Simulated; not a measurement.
**Kick test of a cell of TiBeF₄**

It was reached by relaxing an invented guess, and it needn't be the stable form of this composition.

Method: DFT PBE, scalar-relativistic, plane waves, PAW. Cutoff 420 eV; k points 8×8×14 on the computed 6-atom cell (Γ-centred); Gaussian smearing, width 0.01 eV; no spin polarisation.

The cell below (6 atoms, space group Cmmm (No. 65)) is relaxed within its symmetry.

```xyz
6
Lattice="3.3007 -3.4407 0.0000 3.3007 3.4407 0.0000 0.0000 0.0000 2.6071" Properties=species:S:1:pos:R:3 pbc="T T T"
Ti    0.0000    0.0000    0.0000
Be    3.3007    0.0000    1.3035
F     3.3007    1.7860    1.3035
F     3.3007   -1.7860    1.3035
F     2.1252    0.0000    0.0000
F     4.4761    0.0000    0.0000
```

For the test a repeat of it with 12 atoms (edges 2.61, 4.77, 9.54 Å) was strained at random (σ = 1.5 % a component), the atoms were moved at random (σ = 0.05 Å), and all was relaxed again on a coarse 8×4×2 mesh (in the run’s order of axes) with 0.20 eV smearing, with no symmetry imposed.

Q: What happens?

A: It returns, within 1 meV/atom of the unmoved cell on that mesh and with the same symmetry when read at 0.1 Å. No instability shows in this cell; modes of other wave vectors, which need another repeat, aren't tested.

Wall times, where recorded: PBE single point (12 atoms), 13 s; PBE cell relaxation (2 runs, 6 to 12 atoms), 2.7 to 3.2 min each. They ran on one thread of Intel Xeon at 2.7 GHz. The times give a sense of scale, and aren't a controlled comparison. The hosts were shared, and the program was a development build.
